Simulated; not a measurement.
Theory: DFT PBE, scalar-relativistic, plane waves, PAW. Settings: cutoff 420 eV, Γ-centred meshes spaced at most about 0.3 Å⁻¹, and about 0.25 Å⁻¹ or finer for metals (2π included), Gaussian smearing. No spin polarisation.

Each guess is relaxed in cell and atoms at zero pressure, on a coarse mesh first where it starts far from rest and then on a converged one. The steps can't lower the symmetry of the start, but it can rise. Energies are static (0 K, no zero-point motion).

Two unrelaxed guesses for HfBi2O2:

A.

```
Hf Bi O
1.0
     4.12823    0.00000    0.00000
    -2.06411    3.57515    0.00000
     0.00000    0.00000    6.98875
Hf Bi O
1 2 2
Direct
  0.00000 0.00000 0.00000
  0.33333 0.66667 0.26060
  0.66667 0.33333 0.73940
  0.33333 0.66667 0.63180
  0.66667 0.33333 0.36820
```

B.

```
Hf Bi O
1.0
     4.36045    0.00000    0.00000
    -2.18023    3.77626    0.00000
     0.00000    0.00000    7.31181
Hf Bi O
1 2 2
Cartesian
  0.0000 0.0000 0.0000
  0.0000 0.0000 4.7826
  0.0000 0.0000 2.5292
  0.0000 2.5175 0.0000
  2.1802 1.2587 0.0000
```

**Question.** Which guess leads to the lower structure, and by how much?

**Answer.** B ends lower, by 0.99 eV/atom. A: P-3m1 at 20.6 Å³/atom → P-3m1 at 19.8 Å³/atom; B: P6/mmm at 24.1 Å³/atom → P6/mmm at 23.4 Å³/atom. Counting O atoms around Bi and Hf (those within 1.25 times the shortest such distance or 1.15 times the sum of covalent radii; the shortest distance is added where it is long for a bond), the end of A has Hf 6 from 4.1 Å, Bi 4 and the end of B has Hf 6, Bi 6 from 4.0 Å. End of A. Conventional cell: a = 3.707 Å, c = 8.324 Å. Hf has 6 Bi at 3.28 Å and 6 Hf at 3.71 Å; Bi is surrounded by 4 O at 2.35–2.39 Å and 3 Hf at 3.28 Å; around O lie 4 Bi at 2.35–2.39 Å and 3 O at 2.57 Å. End of B. Conventional cell: a = 3.721 Å, c = 9.744 Å. Hf has 6 O at 2.15 Å and 2 Bi at 3.32 Å; Bi has 1 Bi at 3.10 Å, 1 Hf at 3.32 Å, 6 Bi at 3.72 Å and 6 O at 3.95 Å; O is surrounded by 3 O at 2.15 Å, 3 Hf at 2.15 Å, 6 O at 3.72 Å and 6 Bi at 3.95 Å.

Ends held by symmetry can be saddle points. Neither end is the lowest form computed: that has space group P-6m2 (No. 187) and lies 0.44 eV/atom below the better end. Spin–orbit coupling, which can matter for Bi and Hf, is left out. Some structure types and database cells were kept out of the candidates from the start, so a known form may be missing.
